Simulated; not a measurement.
# HgS (rocksalt structure): a workflow

Computed with an electronic-structure code (plane waves, PAW, 420 eV cutoff): PBE, scalar-relativistic, no spin polarisation, 10×10×10 k-mesh, Gaussian smearing of 0.05 eV; PAW files: the program's generated set soft_2.

This is a trial structure; measured cells of the compound in the Crystallography Open Database are in space groups P3221, F-43m.

The first cell:

```
Hg S
1.0
     0.00000    2.87000    2.87000
     2.87000    0.00000    2.87000
     2.87000    2.87000    0.00000
Hg S
1 1
Direct
  0.50000 0.50000 0.50000
  0.00000 0.00000 0.00000
```

The first steps of the search for zero pressure:

```
run  level    k-mesh        kind  V (Å³/atom)  P (GPa)  gap on the mesh (eV)
  1    PBE  10×10×10  fixed cell        23.64     -4.8                 metal
```

(1) At which volume does PBE reach zero pressure?

Answer:

(1) 21.58 Å³/atom, about 8.7 % under the start.

The steps that followed:

```
run  level    k-mesh        kind  V (Å³/atom)  P (GPa)  E − E(final) (meV/atom)  gap on the mesh (eV)
  2    PBE  10×10×10  fixed cell        22.88     -3.4                     14.5                 metal
  3    PBE  10×10×10  fixed cell        21.52      0.2                      0.0                 metal
  4    PBE  10×10×10  fixed cell        21.58      0.0                      0.0                 metal
```

The final structure (symmetry read at 0.01 Å). It takes space group Fm-3m (No. 225, cubic). The conventional cell has a = 5.568 Å, b = 5.568 Å, c = 5.568 Å, α = 90.00°, β = 90.00°, γ = 90.00°. Around Hg (site symmetry m-3m) lie 6 S at 2.78 Å. Around S (site symmetry m-3m) lie 6 Hg at 2.78 Å. (Neighbours are counted to 15 % beyond the shortest distance.)

- At the final geometry the gap, band path included, is zero (metallic).
- The equation of state gives B0 = 67 GPa and B0′ = 5.2.
- Against the elements' standard states, run alike and uncorrected, the formation energy is 0.03 eV/atom.

Scalar-relativistic only: spin–orbit splittings of the heavy atoms' levels are missing.

Cost: 12 of the runs behind this (PBE single point; inputs of 2 atoms) took 0.88 to 7.7 s of wall time each (median 0.94 s), on 2 threads of Arm Neoverse V2. Launch command: `dft run input.yaml --threads 2 --pin off --max-ram 2662MiB --backend cpu --events-out ev --progress --plain --runs-dir out`. The hosts were shared, so the times are rough. The program was a development build.
